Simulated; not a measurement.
## How an unstable SrTe2 structure lowers its energy

Method: DFT PBE, scalar-relativistic, plane waves, PAW. All cells share a 420 eV cutoff and Γ-centred k meshes spaced at most 0.3 Å⁻¹ (0.19 for metals, 2π included).

The start was the fluorite type (Fm-3m, No. 225), relaxed within its symmetry. A cell of 6 atoms (2 times the primitive one) was then disturbed at random, relaxed without symmetry and relaxed once more on a fine mesh. For metals, differences of a few meV/atom aren't resolved. Spin–orbit coupling is left out.

Before:

```
Sr Te
1.0
     0.00000    3.88573    3.88573
     3.88573    0.00000    3.88573
     3.88573    3.88573    0.00000
Sr Te
1 2
Direct
  0.00000 0.00000 0.00000
  0.25000 0.25000 0.25000
  0.75000 0.75000 0.75000
```

After:

Space group C2/c (No. 15). a = 10.681 Å, b = 5.092 Å, c = 10.082 Å, α = 90.00°, β = 121.87°, γ = 90.00°
| atom | site | symmetry | x | y | z |
| --- | --- | --- | --- | --- | --- |
| Sr | 4e | 2 | 0.0000 | 0.1082 | 0.7500 |
| Te | 8f | 1 | 0.2508 | 0.5987 | 0.8794 |

Q: Is this a distortion of the same structure or a reconstruction, and what lowers the energy?

A: A distortion: the Sr–Te network is kept, and Fm-3m (No. 225) becomes C2/c (No. 15). Te–Te bonds form, at 2.89 Å; the metal becomes a semiconductor on the mesh (0.65 eV), the mark of a Peierls-like distortion.

Q: What does it gain?

A: 327 meV/atom, with the volume going from 39.11 to 38.81 Å³/atom. Against the elements the energy goes from -0.77 to -1.09 eV/atom.

Cost: 4 runs of about 16 core-minutes in all, on Intel Xeon 6975P-C (Granite Rapids) (shared hosts).